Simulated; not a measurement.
Si3GeO8 on the sites of tetragonal HfO2 (relaxed group Pmm2) (no longer in that coordination) was relaxed with 3 functionals, cell and atoms free, the symmetry of the start kept (meshes: PBE 8×4×6, r2SCAN 6×4×4, PBEsol 6×4×4). (Calculated; spin-unpolarised; the phase may be known or hypothetical.)

The PBE result:
Space group Pmm2 (No. 25). a = 3.447 Å, b = 5.561 Å, c = 6.925 Å, α = 90.00°, β = 90.00°, γ = 90.00°
```tsv
atom	site	symmetry	x	y	z
Si	1c	mm2	0.5000	0.0000	0.6080
Si	2g	m..	0.0000	0.7526	0.9093
O	2h	m..	0.5000	0.7727	0.4487
O	1a	mm2	0.0000	0.0000	0.0445
O	1a	mm2	0.0000	0.0000	0.6823
O	2h	m..	0.5000	0.7626	0.8260
Ge	1d	mm2	0.5000	0.5000	0.5730
O	1b	mm2	0.0000	0.5000	0.0396
O	1b	mm2	0.0000	0.5000	0.6846
```

It is orthorhombic, Pmm2 (No. 25); a = 3.447 Å, b = 5.561 Å, c = 6.925 Å in the conventional setting, 11.06 Å³ an atom. Si has 6 O at 1.68–2.01 Å; Si has 6 O at 1.66–2.10 Å; O has 1 Si at 1.68 Å and 1 Ge at 1.74 Å; O has 2 Si at 1.66 Å; O has 4 Si at 1.80–2.09 Å; O has 3 Si at 1.82–2.01 Å and 1 Ge at 2.28 Å; Ge has 6 O at 1.74–2.28 Å; O has 2 Si at 1.67 Å (further sites aren't listed).

Question: Order the functionals by the relaxed volume, smallest first.
A. PBE
B. r2SCAN
C. PBEsol

Answer: B (9.75 Å³/atom), C (10.17 Å³/atom), A (11.06 Å³/atom).

Question: What lattice does PBEsol give?

Answer: a = 3.440 Å, b = 5.510 Å, c = 6.437 Å; the volume differs by -8.1 % from PBE's. Around Si lie 6 O at 1.67–1.98 Å; around Si lie 6 O at 1.65–2.06 Å; around O lie 1 Si at 1.67 Å and 1 Ge at 1.73 Å (further sites aren't listed).

Question: How does the cell change with r2SCAN?

Answer: a = 3.333 Å, b = 5.584 Å, c = 6.287 Å; the volume differs by -11.9 % from PBE's. Around Si lie 6 O at 1.66–2.06 Å; around Si lie 6 O at 1.64–2.14 Å; around O lie 1 Si at 1.66 Å and 1 Ge at 1.72 Å (further sites aren't listed).

Question: Held at the r2SCAN cell, what mean stress does PBE find, and does its sign point to its own minimum?

Answer: Yes. PBE +8.07 GPa, and its relaxed volume is +13.4 % from r2SCAN's. Compression counts positive, so a positive stress asks for a larger cell.

Wall times with 12 atoms in the input: PBE band structure, 11 s; r2SCAN relaxation, 64 s; PBEsol relaxation, 70 s; PBE relaxation, 2.2 min. They ran on one NVIDIA H100 GPU, with 2 threads of AMD EPYC 7R13 (Zen 3). Each time covers all that its run computed. The hosts were shared, so the times are rough. The program was a development build.
